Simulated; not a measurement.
All numbers below come from an electronic-structure code, DFT PBE, scalar-relativistic, plane waves, PAW. All cells share a 420 eV cutoff and Γ-centred k meshes spaced at most about 0.3 Å⁻¹ (about 0.25 or finer for metals, 2π included). No spin polarisation.

All energies are static (0 K, no zero-point motion).

Compare these two cells of Be3TeO2, each relaxed at this level.

A.

```cif
data_structure
_symmetry_space_group_name_H-M 'P6/mmm'
_symmetry_Int_Tables_number 191
_cell_length_a 5.4043
_cell_length_b 5.4043
_cell_length_c 5.7635
_cell_angle_alpha 90.000
_cell_angle_beta 90.000
_cell_angle_gamma 120.000
_cell_volume 145.78
loop_
_atom_site_label
_atom_site_type_symbol
_atom_site_symmetry_multiplicity
_atom_site_Wyckoff_symbol
_atom_site_fract_x
_atom_site_fract_y
_atom_site_fract_z
_atom_site_occupancy
Be1 Be 3 g 0.50000 0.00000 0.50000 1
Te1 Te 1 b 0.00000 0.00000 0.50000 1
O1 O 2 d 0.33333 0.66667 0.50000 1
```

B.

```cif
data_structure
_symmetry_space_group_name_H-M 'Cmmm'
_symmetry_Int_Tables_number 65
_cell_length_a 4.8028
_cell_length_b 13.5125
_cell_length_c 2.5585
_cell_angle_alpha 90.000
_cell_angle_beta 90.000
_cell_angle_gamma 90.000
_cell_volume 166.04
loop_
_atom_site_label
_atom_site_type_symbol
_atom_site_symmetry_multiplicity
_atom_site_Wyckoff_symbol
_atom_site_fract_x
_atom_site_fract_y
_atom_site_fract_z
_atom_site_occupancy
Be1 Be 4 i 0.00000 0.24716 0.00000 1
Be2 Be 2 c 0.50000 0.00000 0.50000 1
Te1 Te 2 a 0.00000 0.00000 0.00000 1
O1 O 4 f 0.75000 0.25000 0.50000 1
```

Question: Which would you expect to be lower, and how large is the difference?

Answer: A is lower, by 0.53 eV/atom. A has space group P6/mmm (No. 191), 24.3 Å³/atom and a gap of 2.55 eV on its mesh; B has space group Cmmm (No. 65), 13.8 Å³/atom and no gap. Counting O or Te atoms around Be (for each partner element, those within 1.25 times its shortest distance or 1.15 times the sum of covalent radii, where it is the nearest in units of that sum or under 1.3; a plus sign parts groups by distance over the sum of covalent radii), A has Be 2+2 and B has Be 4. B holds Te–Te chains (shortest 2.56 Å); in A the shortest Te–Te distance is 5.40 Å. In A, Be has 2 O at 1.56 Å, 4 Be at 2.70 Å and 2 Te at 2.70 Å; around Te lie 6 Be at 2.70 Å and 6 O at 3.12 Å; O has 3 Be at 1.56 Å, 3 O at 3.12 Å and 3 Te at 3.12 Å. In B, around Be on a site of symmetry m2m lie 4 O at 1.75 Å; Te has 2 Te at 2.56 Å and 4 Be at 2.72 Å; around O lie 4 Be at 1.75 Å; 1 more site not described. Both come from invented guesses.

Weakly bound directions are ill-defined at this level, which has no dispersion term (P6/mmm, Cmmm), and this can change margins and order among such cells. These runs have no spin–orbit coupling, which can matter for Te. Kohn–Sham gaps at this level usually fall short of measured ones. The missing spin–orbit coupling can work the other way here. Cells relaxed within their symmetry can be saddle points.
